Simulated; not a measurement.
# Structure search: one Ga2Te2O candidate

The calculation used DFT PBE, scalar-relativistic, plane waves, PAW. Cutoff 420 eV, Gaussian smearing, Γ-centred meshes. Cell and atoms relax first on a coarse mesh, the cell is then made exact in the group found at 0.06 to 0.08 Å, and last on a converged mesh; the steps can't lower the symmetry of their start. No spin polarisation.

The guess for Ga2Te2O was proposed by analogy with related compounds (P-3m1, No. 164). Its size is a guess.

Space group P-3m1 (No. 164). a = 4.100 Å, b = 4.100 Å, c = 9.200 Å, α = 90.00°, β = 90.00°, γ = 120.00°
```tsv
atom	site	symmetry	x	y	z
Ga	2c	3m.	0.0000	0.0000	0.1970
Te	2d	3m.	0.6667	0.3333	0.6850
O	1a	-3m.	0.0000	0.0000	0.0000
```

Formation energies are uncorrected and refer to the elements' standard structures at the same level (O₂ as a molecule).

Question: Which structure results?

Answer: The symmetry stays P-3m1 (No. 164). The volume per atom grows by 13.5 %, from 26.8 to 30.4 Å³. The shortest distance goes from 1.81 Å (Ga–O) to 1.77 Å (Ga–O). Conventional cell: a = 4.170 Å, c = 10.092 Å. Ga is surrounded by 1 O at 1.77 Å and 3 Te at 2.69 Å; Te is surrounded by 3 Ga at 2.69 Å; O has 2 Ga at 1.77 Å.

```
CELL_PARAMETERS angstrom
4.17046 0.00000 0.00000
-2.08523 3.61173 0.00000
0.00000 0.00000 10.09164
ATOMIC_POSITIONS crystal
Ga 0.00000 0.00000 0.17561
Ga 0.00000 0.00000 0.82439
Te 0.66667 0.33333 0.70505
Te 0.33333 0.66667 0.29495
O 0.00000 0.00000 0.00000
```

Question: How does it come out in energy, and is it a metal?

Answer:

- Energy over the elements: −0.724 eV/atom
- Gap on the 6×6×4 mesh of the 5-atom cell: 1.37 eV

A negative formation energy is needed for stability but isn't enough: competing phases decide.

The last run used Gaussian smearing of 0.02 eV. Weakly bound directions are ill-defined at this level, which has no dispersion term. These runs have no spin–orbit coupling, which can matter for Te. Kohn–Sham gaps at this level usually fall short of measured ones. The missing spin–orbit coupling can work the other way here. The reference form of Te is held partly by dispersion forces, which this level lacks. A later test with randomly moved atoms ended 3 meV/atom lower on a coarse mesh, in C2 at a loose tolerance, which is no clear verdict on its stability.

Timing: of two of the runs behind this (PBE cell relaxation; inputs of 5 atoms), the shorter took 9.7 s of wall time and the longer 53 s, on one thread of Intel Xeon Platinum 8488C (Sapphire Rapids). Launch command: `dft run input.yaml --threads 1 --pin off --max-ram 2560MiB --backend cpu --events-out ev --progress --plain --runs-dir out`. The hosts were shared with other jobs. The program was a development build.
